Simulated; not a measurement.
YAl₂: from a trial structure to a relaxed crystal

Computed with DFT PBE, scalar-relativistic, plane waves, PAW. Cutoff 420 eV, Γ-centred k mesh, Gaussian smearing, no spin polarisation in the final step.

YAl₂ was placed on the sites of a reported Hg2Rh cell (P4/mmm, No. 123), with Y in place of Rh, Al in place of Hg, at a guessed volume.

```xyz
3
Lattice="4.4986 0.0000 0.0000 0.0000 4.4986 0.0000 0.0000 0.0000 2.9635" Properties=species:S:1:pos:R:3 pbc="T T T"
Y     0.0000    0.0000    0.0000
Al    0.0000    2.2493    1.4817
Al    2.2493    0.0000    1.4817
```

Steps on the 4×4×6 mesh (3 atoms). 9 of 9 steps are shown, and the free energy counts from the last. Trial steps that were taken back and renewals of the plane-wave basis can be among the rows.

| step | ΔF (meV/atom) | V (Å³/atom) | P (GPa) |
| --- | --- | --- | --- |
| 1 | 580.3 | 19.99 | 27.32 |
| 2 | 260.0 | 22.30 | 15.41 |
| 3 | 99.9 | 24.32 | 7.72 |
| 4 | 27.2 | 26.22 | 2.64 |
| 5 | 9.0 | 27.02 | 0.49 |
| 6 | 7.6 | 27.17 | -0.02 |
| 7 | 0.4 | 27.17 | 0.23 |
| 8 | 0.0 | 27.22 | 0.03 |
| 9 | 0.0 | 27.22 | 0.03 |

Steps on the 10×10×12 mesh (3 atoms). 12 of 15 steps are shown, and the free energy counts from the last.

```csv
step,ΔF (meV/atom),V (Å³/atom),P (GPa)
1,176.1,27.22,-0.08
2,173.6,27.15,-0.16
4,146.8,25.92,0.46
5,125.7,25.47,0.53
6,84.6,24.92,0.80
7,39.8,24.36,1.27
9,21.3,23.71,1.88
10,15.7,24.59,-0.07
11,15.3,24.52,0.00
12,1.3,24.52,0.41
14,0.0,24.65,0.00
15,0.0,24.65,0.01
```

A final relaxation ran on a 12×12×10 mesh. The relaxed crystal, P4/mmm (No. 123):

Space group P4/mmm (No. 123). a = 3.895 Å, b = 3.895 Å, c = 4.877 Å, α = 90.00°, β = 90.00°, γ = 90.00°
| atom | site | symmetry | x | y | z |
| --- | --- | --- | --- | --- | --- |
| Y | 1a | 4/mmm | 0.0000 | 0.0000 | 0.0000 |
| Al | 2e | mmm. | 0.0000 | 0.5000 | 0.5000 |

```json
{
 "Volume per atom": "24.67 Å³",
 "Density": "3.21 g/cm³",
 "Energy over the elements": "-0.03 eV/atom",
 "Gap on the 12×12×10 mesh": "0 eV (a metal)"
}
```

Energies over the elements count from the elements' standard structures at the same level, with no empirical corrections.

The final run used a 12×12×10 mesh on its 3-atom cell and 0.10 eV smearing. The k mesh leaves about 4 meV/atom of noise in metals.

A structure relaxed within its symmetry needn't be a true minimum.

Cost: 4 runs of about 3.2 core-minutes in all, on Arm Neoverse V1 (shared hosts).